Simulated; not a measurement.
**A sheet of TaTeS under strain**

A free-standing layer, 3 atoms in a cell of 3.486 × 3.486 Å at 120° (1H type), 3.38 Å between its outer nuclei, built from a prototype, its stability not tested in these runs. The program: PBE+D3(BJ), PAW, 420 eV, 15×15×1 mesh. It is strained by x per cent equally along both axes, atoms relaxed; y is the tensile stress along x per length. The small cell can't ripple, as a free sheet would under compression.

| x (%) | y (N/m) | vacuum level over E_F (eV) |
| --- | --- | --- |
| -4.0 | -5.40 | 5.31 |
| -2.0 | -2.69 | 5.36 |
| 0.0 | 0.00 | 5.41 |
| 2.0 | 2.36 | 5.46 |
| 4.0 | ? | ? |
| 7.0 | 6.76 | 5.48 |

Question: Fit y = c1 x + c2 x² to the other rows, give the stiffness, and predict the missing row.

Answer: Least squares on the rows shown. y = 1.220 x − 0.03604 x². The stiffness C11 + C12 is 100 c1 = 122 N/m, and the parabola would peak at x = 17 %, far outside the rows, so that is no strength. At x = 4.0 the fit asked for gives 4.30 N/m. The run gave 4.36 N/m, so the fit is 0.06 N/m too low, within the rms miss on the fitted rows (0.07 N/m).

In the withheld run the vacuum level lies 5.48 eV over E_F. Spin polarisation was left out, and a magnetic state may lie lower. Spin–orbit coupling is left out, which can shift energies with elements as heavy as these.

Wall time of the runs with 3 atoms in the input, where recorded: PBE+D3(BJ) cell relaxation, 2.3 min; PBE+D3(BJ) relaxation (5 runs), 3 to 4.2 min each. They ran on one thread (processor not recorded). This isn't a like-for-like benchmark. The program was a development build.
